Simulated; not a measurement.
**YbPd (CsCl type): equation of state and elastic constants**

The task here is to estimate one member of a computed series from the others.

Program: an electronic-structure code. Level of theory: DFT r²SCAN, scalar-relativistic, plane waves, PAW. These are calculated values, not measurements.

**Starting point**

It takes space group Pm-3m (No. 221, cubic). The conventional cell has a = 3.464 Å, b = 3.464 Å, c = 3.464 Å, α = 90.00°, β = 90.00°, γ = 90.00°. Around Yb (site symmetry m-3m) lie 8 Pd at 3.00 Å. Around Pd (site symmetry m-3m) lie 8 Yb at 3.00 Å.

Structure file:

```
CELL_PARAMETERS angstrom
3.46360 0.00000 0.00000
0.00000 3.46360 0.00000
0.00000 0.00000 3.46360
ATOMIC_POSITIONS crystal
Yb 0.00000 0.00000 0.00000
Pd 0.50000 0.50000 0.50000
```

This cell comes from an earlier session at r²SCAN: 20.776 Å³/atom at 0.00 GPa, on a 10×10×10 mesh.

Volume factors to run: 0.980, 1.020, 0.960, 1.040, 1.070.

Set-up of the first run:

File input.yaml:

```yaml
crystal:
  lattice:
    - [3.4403522851, 0.0, 0.0]
    - [0.0, 3.4403522851, 0.0]
    - [0.0, 0.0, 3.4403522851]
  atoms:
    - { symbol: Yb, position: [0.0, 0.0, 0.0] }
    - { symbol: Pd, position: [0.5, 0.5, 0.5] }
basis:
  ecutwfc: 500
  ecutrho_ratio: 4
kpoints:
  mp_grid: { grid: [10, 10, 10] }
hamiltonian:
  xc: r2scan
scf:
  occupations: { method: gaussian, width: 0.05 }
output:
  forces: true
  stress: true
  eigenvalues: true
```

Among the steps run: Scaling the volume by 0.980; Volume × 1.020; Volume × 0.960; At 1.040 of the relaxed volume; At 1.070 of the relaxed volume.

One of the session's tables, all rows but one given; the rest of the session is left out.

It belongs to the step «The fit». 

```
volume (Å³/atom)  energy (meV/atom)  pressure (GPa)
          19.945               8.57            3.48
          20.360               2.03            1.64
          20.776               0.00            0.00
          21.191                  ?               ?
          21.607               7.55           -2.78
          22.230              21.81           -4.50
```

**Question.** Estimate the row for volume (Å³/atom) = 21.191.

Worked estimate for «energy (meV/atom)». A straight line through the neighbours (20.776, 0.00) and (21.607, 7.55) gives 0.00 + (7.55 − 0.00) × (21.191 − 20.776) / (21.607 − 20.776) = 3.77; a parabola fitted to 4 rows on both sides gives 2.05.

**Answer.** energy (meV/atom): 1.99; pressure (GPa): -1.46. In «energy (meV/atom)» the line misses by +1.78 and the parabola by +0.06.

Wall times with 2 atoms in the input, where recorded: r2SCAN single point (6 runs), 11 to 28 s each; r2SCAN elastic-constant run, 2.3 min. They ran on 2 threads (processor not recorded). This isn't a like-for-like benchmark. The program was a development build.
